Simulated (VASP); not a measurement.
## NaCl: relaxation of the atoms with PBEsol

The system is NaCl, a slab with vacuum.

```
Na Cl
1.0
     3.96186    0.00000    0.00000
     0.00000    3.96186    0.00000
     0.00000    0.00000   28.00730
Na Cl
6 6
Cartesian
  0.0000 0.0000 7.0000
  1.9809 1.9809 9.8015
  3.9619 3.9619 12.6029
  1.9809 1.9809 15.4044
  3.9619 3.9619 18.2058
  1.9809 1.9809 21.0073
  1.9809 1.9809 7.0000
  0.0000 0.0000 9.8015
  1.9809 1.9809 12.6029
  0.0000 3.9619 15.4044
  1.9809 1.9809 18.2058
  0.0000 0.0000 21.0073
```

The cell was built by a generator and needn't be a form met in nature.

```yaml
Program: VASP 6.6.1
Task: relaxation of the atoms
Functional: PBEsol
Potentials_or_basis: VASP PAW PBE potentials, release 64 (Na_pv, Cl)
Cutoff: 520 eV
k_mesh: 7 × 7 × 1
Occupations: gaussian, width 0.03 eV
Spin: no spin polarisation
Dipole_correction: yes
Further_INCAR_settings: ALGO = Fast; EDIFF = 1e-06; IBRION = 2; EDIFFG = -0.01; NSW = 90
```

| Quantity | Value |
| --- | --- |
| Energy gained by relaxing | 1.3 meV/atom |
| Ionic steps | 9 |
| Largest force after relaxing | 0.007 eV/Å |
| Band gap on the k mesh | 5.01 eV, direct |

Forces in eV/Å, atoms in the order of the input:
```
Na   0.000  0.000 -0.001
Na   0.000  0.000  0.000
Na   0.000  0.000 -0.006
Na   0.000  0.000  0.006
Na   0.000  0.000  0.000
Na   0.000  0.000  0.001
Cl   0.000  0.000  0.000
Cl   0.000  0.000 -0.001
Cl   0.000  0.000  0.007
Cl   0.000  0.000 -0.007
Cl   0.000  0.000  0.001
Cl   0.000  0.000  0.000
```

The path:
```csv
step,energy change (eV),largest force (eV/Å),pressure (GPa)
1,0.0000,0.1528,-0.23
2,-0.0038,0.1308,-0.23
3,-0.0116,0.0616,-0.23
4,-0.0090,0.0913,-0.23
5,-0.0134,0.0606,-0.23
6,-0.0144,0.0404,-0.23
7,-0.0151,0.0183,-0.23
8,-0.0153,0.0140,-0.23
9,-0.0154,0.0074,-0.23
```

Final structure:
```yaml
crystal:
  lattice:
    - [3.96186, 0.00000, 0.00000]
    - [0.00000, 3.96186, 0.00000]
    - [0.00000, 0.00000, 28.00730]
  atoms:
    - { symbol: Na, position: [0.00000, 0.00000, 0.25198] }
    - { symbol: Na, position: [0.50000, 0.50000, 0.34900] }
    - { symbol: Na, position: [0.00000, 0.00000, 0.45028] }
    - { symbol: Na, position: [0.50000, 0.50000, 0.54972] }
    - { symbol: Na, position: [0.00000, 0.00000, 0.65100] }
    - { symbol: Na, position: [0.50000, 0.50000, 0.74802] }
    - { symbol: Cl, position: [0.50000, 0.50000, 0.24832] }
    - { symbol: Cl, position: [0.00000, 0.00000, 0.35028] }
    - { symbol: Cl, position: [0.50000, 0.50000, 0.44967] }
    - { symbol: Cl, position: [0.00000, 0.00000, 0.55033] }
    - { symbol: Cl, position: [0.50000, 0.50000, 0.64972] }
    - { symbol: Cl, position: [0.00000, 0.00000, 0.75168] }
```

Levels at points of the mesh, in eV from the valence-band top:
| k point | band 39 | band 40 | band 41 | band 42 | band 43 | band 44 | band 45 | band 46 |
| --- | --- | --- | --- | --- | --- | --- | --- | --- |
| (0.00, 0.00, 0.00) | -0.06 | -0.06 | 0.00 | 0.00 | 5.01 | 5.23 | 5.79 | 6.50 |

Wall time 12 min on 4 MPI ranks on Intel(R) Xeon(R) Platinum 8488C (Sapphire Rapids), with other jobs on the host, peak memory 0.54 GiB a rank.

Caveat: the PAW data sets were made with another functional, which shifts forces and pressure a little. As with any semilocal functional, this PBEsol gap is likely too small.
